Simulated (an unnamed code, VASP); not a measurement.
**CuO in VASP and in the unnamed code**

```xyz
4
Lattice="3.1795 0.0000 0.0000 -1.5898 2.7536 0.0000 0.0000 0.0000 4.4315" Properties=species:S:1:pos:R:3 pbc="T T T"
Cu    0.0000    0.0000    0.0000
Cu    0.0000    0.0000    2.2157
O     0.0000    1.8357    1.1079
O     1.5898    0.9179    3.3236
```

Measurements of this composition are mostly on another form, of space group No. 15.

Alike in both runs: task electric field gradients; functional PBE; k mesh 10 × 10 × 6; occupations fermi-dirac, width 0.05 eV; no spin polarisation.

|  | VASP | unnamed code |
| --- | --- | --- |
| version | VASP 6.6.1 | unnamed code |
| potentials or method | VASP PAW PBE potentials, release 64 (Cu, O), cutoff 520 eV | all-electron PAW datasets made for the crystal |

The unnamed code gave:

| Item | Value |
| --- | --- |
| gap on the k mesh at the Fermi level (eV) | none |
| pressure (GPa) | 6.2 |
| largest component of the traceless stress (GPa) | 31.32 |
| Vzz of the field gradient on the site that differs most (V/Å²) | -16.8 |

Problem. Estimate VASP's values.

Solution. gap on the k mesh at the Fermi level (eV): none; pressure (GPa): 6.5; largest component of the traceless stress (GPa): 31.46; Vzz of the field gradient on the site that differs most (V/Å²): -40.0.

A gap of «none» marks a metal or a gap that the smearing closes. The unnamed code ran all-electron here, so the differences hold the error of VASP's frozen core and of both bases.

Caveats: the run has no spin polarisation; semilocal functionals often make such compounds metallic where correlation or magnetic order opens a gap, which also shifts bond lengths.

Cost of the runs:

- unnamed code: 8.3 s of wall time on 2 threads of an Arm Neoverse V1, started by `dft run input.yaml --threads 2 --pin off --max-ram 6144MiB --backend cpu --events-out ev --progress --plain --runs-dir out`.

Each run was timed once on a host shared with other jobs, which can slow it. A time includes anything else that the run computed. The unnamed code was a development build. These times show the scale of the cost.
